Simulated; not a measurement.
**C started on an O site in spinel ZnGa2O4, 56 atoms, charge −2 (first site at 0.489, 0.489, 0.261 in fractions of the cell)**

All numbers come from an electronic-structure code (PAW, plane waves, no spin–orbit coupling) at the single k point (¼, ¼, ¼) without its symmetry partners. The atoms were relaxed with PBEsol in a fixed cell; other functionals are single points on those atoms unless said otherwise. The valence top and gap of the host come from its small cell on a dense mesh, with the band extrema sought between the mesh points, lined up by the mean potential, PBEsol gap 2.50 eV, HSE06 gap 4.36 eV, r²SCAN gap 3.20 eV. The charge correction uses an assumed dielectric constant of 10.4.

Cell: a = 8.340 Å, b = 8.340 Å, c = 8.340 Å, α = 90.00°, β = 90.00°, γ = 90.00°.

Nearest atoms after relaxation, from the placed atom (for vacancies from the middle of the vacant sites): Zn at 1.89 Å, Ga at 1.92 Å, Ga at 1.93 Å, Ga at 1.93 Å, O at 2.82 Å, O at 2.83 Å, O at 2.83 Å, O at 3.04 Å.

Chemical potentials μ are those of reference phases of the elements at zero temperature by the same functional (the usual solids, diamond for C, grey Sn, and the molecules H2, N2, O2, F2, Cl2, Br2 and S8).

```tsv
functional	E(defect) − E(host) − Σ nμ + q·E_VBM (eV)	monopole (eV)	alignment (eV)	formation energy at E_F = VBM (eV)	moment (μB)	wall time, shared host
PBEsol	11.71	0.94	0.00	12.65	0 (no spin)	20 s on NVIDIA H100 (relaxation)
HSE06	14.22	0.94	0.00	15.16	0 (no spin)	40 s on NVIDIA H100
r²SCAN	12.49	0.94	0.00	13.43	0 (no spin)	11 s on NVIDIA H100
```

**Question.** How does the monopole term follow by hand for this cubic cell?

**Answer.** q²·α·e²/(4πε₀)/(2εL) with the Madelung constant α = 2.837 and e²/4πε₀ = 14.40 eV·Å: 4 × 2.837 × 14.40 / (2 × 10.4 × 8.340) = 0.94 eV.

HSE06 one-electron levels near the gap (the ten most localised at most), from the host's valence top, not corrected for the charge's images:

| level (eV) | spin | filling | atoms sharing it | element of the atom with most weight |
| --- | --- | --- | --- | --- |
| -0.29 | both | 2.00 | 25.7 | spread |
| -0.22 | both | 2.00 | 23.1 | spread |
| -0.22 | both | 2.00 | 30.9 | spread |
| -0.07 | both | 2.00 | 17.5 | spread |
| -0.05 | both | 2.00 | 21.7 | spread |
| 0.00 | both | 2.00 | 21.0 | spread |
| 2.04 | both | 2.00 | 4.7 | C |
| 2.13 | both | 2.00 | 4.6 | C |
| 2.17 | both | 2.00 | 4.6 | C |

r²SCAN one-electron levels near the gap (the ten most localised at most), from the host's valence top, not corrected for the charge's images:

```tsv
level (eV)	spin	filling	atoms sharing it	element of the atom with most weight
-0.29	both	2.00	23.2	spread
-0.26	both	2.00	29.1	spread
-0.21	both	2.00	23.3	spread
-0.21	both	2.00	33.6	spread
-0.05	both	2.00	18.6	spread
-0.05	both	2.00	23.7	spread
0.01	both	2.00	22.9	spread
1.77	both	2.00	5.1	C
1.85	both	2.00	5.2	C
1.89	both	2.00	5.0	C
```

All elements are taken at their own reference at once; growth conditions shift these energies, within the limits that competing phases set.

One k point and a cell of this size can leave errors of several tenths of an eV in such numbers.
